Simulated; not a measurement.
# BeZn$_{3}$Te$_{4}$ (I-42m)

The calculation used DFT PBE, scalar-relativistic, plane waves, PAW.

Cutoff 420 eV; k points 6×6×6 on the computed 8-atom cell (Γ-centred); Gaussian smearing, width 0.02 eV; no spin polarisation.

The structure is relaxed at this level of theory with its symmetry kept, and needn't be the ground state of this composition.

Space group I-42m (No. 121), tetragonal, a = 6.050 Å, c = 12.076 Å. Be is surrounded by 4 Te at 2.47 Å; Zn on a site of symmetry -42m is surrounded by 4 Te at 2.68 Å; Zn on a site of symmetry -4 has 4 Te at 2.66 Å; around Te lie 1 Be at 2.47 Å and 3 Zn at 2.66–2.68 Å.

```json
{
  "Volume per atom": "27.63 Å³",
  "Formation energy from the elements' standard states (uncorrected)": "-0.433 eV/atom",
  "Kohn–Sham band gap": "1.61 eV, direct at Γ",
  "Orbital (Löwdin) character of the top 1 eV of the valence band": "Te 5p 91 %, unprojected 5 %",
  "Electron masses at the edge by direction of the standard setting (m_e; one valley, along these axes only; no spin-orbit coupling)": "x: 0.11; y: 0.11; z: 0.12",
  "Hole masses at the edge by direction of the standard setting (m_e; one valley, along these axes only; no spin-orbit coupling)": "x: 0.47, 0.11; y: 0.47, 0.11; z: 0.45, 0.45",
  "Bader charge by site (e)": "Be (1 in the cell) 1.47, Zn (1 in the cell) 0.53, Zn (2 in the cell) 0.52, Te (4 in the cell) -0.76"
}
```

Spin-orbit coupling is left out, which matters for the bands of heavy elements.

The cell was found from a structure generator's guess, not taken from experiment. Kohn–Sham gaps at this level usually fall short of measured ones.

Wall times with 8 atoms in the input, where recorded: PBE cell relaxation, 2.8 min; PBE single point, 11 min. They ran on one thread of Intel Xeon at 2.5 GHz (Skylake/Cascade Lake). Launch command: `dft run input.yaml --threads 1 --pin off --max-ram 2560MiB --backend cpu --events-out ev --progress --plain --runs-dir out`. Each time covers all that its run computed. The hosts were shared with other jobs. The program was a development build.
